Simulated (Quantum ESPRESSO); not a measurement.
VAs under changes of volume

One of the cells (14.441 Å³/atom); the others are scaled copies at fixed shape and fractional positions:

```
V As
1.0
     3.06811    0.00000    0.00000
     0.00000    3.06811    0.00000
     0.00000    0.00000    3.06811
V As
1 1
Direct
  0.00000 0.00000 0.00000
  0.50000 0.50000 0.50000
```

The cell was built by a generator and needn't be a form met in nature.

```yaml
Program: Quantum ESPRESSO 7.5
Functional: PBE
Potentials_or_basis: SSSP 1.3 efficiency PBE
Cutoff: 748 eV
Density_cutoff: 5987 eV
k_mesh: 9 × 9 × 9
Occupations: fermi-dirac, width 0.05 eV
Spin: collinear spin, ferromagnetic start
Starting_moments: "[2.0, 0.0] μB"
```

```csv
volume (Å³/atom),energy over the lowest point (meV/atom),pressure (GPa)
13.574,32.43,11.8
13.863,14.89,7.8
14.152,4.32,4.1
14.441,0.00,0.8
14.729,1.29,-2.2
15.018,?,?
15.307,18.39,-7.2
```

Q: What does the run at 15.018 Å³/atom give?

A: Energy over the lowest point 7.61 meV/atom; pressure -4.8 GPa.

Worked out: A Birch-Murnaghan fit of order 3 (a polynomial in V^(-2/3)) to the other rows has its minimum at 14.51 Å³/atom with B0 = V·E''(V) = 152 GPa and B' = 4.5. It gives 7.58 meV/atom at 15.018 Å³/atom, against the run's 7.61, and -dE/dV = -4.8 GPa, against -4.8.

Energies are extrapolated to zero smearing.

Timing: 7 timed runs behind this (PBE single point; inputs of 2 atoms) took 43 to 84 s of wall time each (median 52 s), on one thread of Arm Neoverse V1. Launch command: `OMP_NUM_THREADS=1 pw.x -in pw.in > pw.out`. The hosts were shared, so the times are rough.
